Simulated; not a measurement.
**Computed properties of CoN**

```yaml
crystal:
  lattice:
    - [0.00000, 2.00063, 2.00063]
    - [2.00063, 0.00000, 2.00063]
    - [2.00063, 2.00063, 0.00000]
  atoms:
    - { symbol: Co, position: [0.00000, 0.00000, 0.00000] }
    - { symbol: N, position: [0.50000, 0.50000, 0.50000] }
```

Atoms are numbered in the order listed.

The structure comes from a relaxation in the same program, started in the rocksalt type, and has space group Fm-3m. Whether it is a known phase or the ground state wasn't checked.

Other magnetic orders may lie lower; this is the state that the run reached.

Methods: DFT, PBE, all-electron LAPW, scalar-relativistic; DFT, PBE, PAW with the program's default frozen-core files, scalar-relativistic; DFT, PBE, all-electron PAW with datasets made for the crystal, scalar-relativistic.

For LAPW: a Γ-centred 14×14×14 k mesh, Fermi–Dirac smearing of 0.08 eV, basis error target 1 meV/atom, spin-polarised from start moments Co1 2 μB. PAW takes a cutoff of 420 eV at this cell. The crystal-made all-electron datasets (AE datasets) take a cutoff of 460 eV at this cell. The runs share mesh, smearing and spin set-up. Values come from LAPW unless marked.

```json
{
  "Volume per atom": "8.01 Å³",
  "Pressure at this cell": "-0.08 GPa"
}
```

Give the computed value. Moment of the cell.

0.15 μB.

Predict this quantity. Löwdin charges (with 0.09 e of the cell spilling out of the atomic basis, so their sizes and signs hang on that basis).

Co1 0.98, N2 -0.89 e.

Give the computed value. Moments in the spheres.

Co1 0.13, N2 0.02 μB.

Contact hyperfine fields (crystal-made datasets): what does the calculation give?

Co1 1.1, N2 0.4 T, core polarisation included, positive along the moment of the spin-up electrons.

Band gap: what does the calculation give?

none: bands cross the Fermi level, a metal.

Give the computed value. Density of states at the Fermi level (0.2 eV bin).

2.13 states/eV per cell.

Give the computed value. Bader charges (from the PAW run).

Co1 +1.12, N2 -1.12 e.

Time and hardware: 3 timed runs behind this (inputs of 2 atoms) needed 30 to 89 s of wall time each, on one thread (processor not recorded). The program was a development build.
